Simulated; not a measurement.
Stability of a relaxed cell of LaH

Atoms and cell were relaxed at zero pressure (-9.3 % in volume from the start). The relaxed cell:

```
La H
1.0
     0.00000    2.63068    2.63068
     2.63068    0.00000    2.63068
     2.63068    2.63068    0.00000
La H
1 1
Direct
  0.00000 0.00000 0.00000
  0.50000 0.50000 0.50000
```

Space group Fm-3m (No. 225); conventional cell a = 5.261 Å, b = 5.261 Å, c = 5.261 Å, α = 90.00°, β = 90.00°, γ = 90.00°.

Computed with plane-wave PAW DFT: r2SCAN, 500 eV cutoff, 11×11×11 Γ-centred mesh, fermi-dirac occupations of width 0.100 eV. Spin: none; no U, no spin-orbit coupling.

Task: What is its formation energy?

Result: -0.501 eV an atom at 0 K against the elements' lowest computed crystals and the free molecules of gases, with no empirical correction.

Task: Is it stable against splitting into other phases?

Result: Among the phases that we computed and relaxed alike, the lowest mixture with other formulas is 25 % La + 75 % LaH$_{2}$ (shares of atoms). The cell lies 52 meV an atom above it, so it would gain by splitting into them.

The start was: a known structure type with other elements put in, at an estimated volume. An invented cell need not be a known compound.

Caveats: differences under 20 meV an atom lie within the error of meshes and cutoff; the relaxation keeps the start's symmetry, so a distorted cell may lie lower; zero-point energy is left out, some tens of meV an atom in hydrides, and rivals outside our set may lie lower.

Run time: the run behind this (2 atoms in its input) took 32 s of wall time on 2 threads (processor not recorded). Command: `dft run input.yaml --threads 2 --pin off --max-ram 2560MiB --backend cpu --events-out ev --progress --plain --runs-dir out`. The program was a development build.
